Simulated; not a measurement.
Cu Kα1 powder pattern (kinematic, no thermal factors).
```csv
2θ (°),relative intensity
14.80,1
23.39,1
24.27,1
24.77,100
24.79,33
28.68,17
41.01,46
41.02,46
48.50,16
48.51,32
48.52,16
50.81,3
50.84,1
59.40,15
65.34,13
65.36,6
65.37,6
67.26,3
67.28,3
74.70,7
74.71,15
74.74,7
80.11,7
80.12,7
80.14,4
80.16,1
88.94,5
88.98,5
```

The pattern is computed from a structure relaxed with DFT PBE, scalar-relativistic, plane waves, PAW. No spin polarisation. Its elements are Al, Ga, Sb.

Give the structure.

Al₂Ga₃Sb₅.
Space group R3m:H (No. 160). a = 4.398 Å, b = 4.398 Å, c = 53.839 Å, α = 90.00°, β = 90.00°, γ = 120.00°
| atom | site | symmetry | x | y | z |
| --- | --- | --- | --- | --- | --- |
| Al | 3a | 3m | 0.6667 | 0.3333 | 0.3332 |
| Al | 3a | 3m | 0.6667 | 0.3333 | 0.1333 |
| Ga | 3a | 3m | 0.3333 | 0.6667 | 0.2666 |
| Ga | 3a | 3m | 0.0000 | 0.0000 | 0.2001 |
| Ga | 3a | 3m | 0.3333 | 0.6667 | 0.0667 |
| Sb | 3a | 3m | 0.3333 | 0.6667 | 0.3167 |
| Sb | 3a | 3m | 0.0000 | 0.0000 | 0.2500 |
| Sb | 3a | 3m | 0.6667 | 0.3333 | 0.1834 |
| Sb | 3a | 3m | 0.3333 | 0.6667 | 0.1167 |
| Sb | 3a | 3m | 0.0000 | 0.0000 | 0.0500 |

A pattern alone doesn't exclude other cells with like lines; this is the one computed.

The cell was found from a structure generator's guess, not taken from experiment.

Wall-clock times with 10 atoms in the input, where recorded: PBE cell relaxation, 6.1 min; PBE single point, 7.1 min. They ran on 4 threads of Intel Xeon Platinum 8488C (Sapphire Rapids). The times give a sense of scale, and aren't a controlled comparison. The hosts were shared, so the times are rough. The program was a development build.
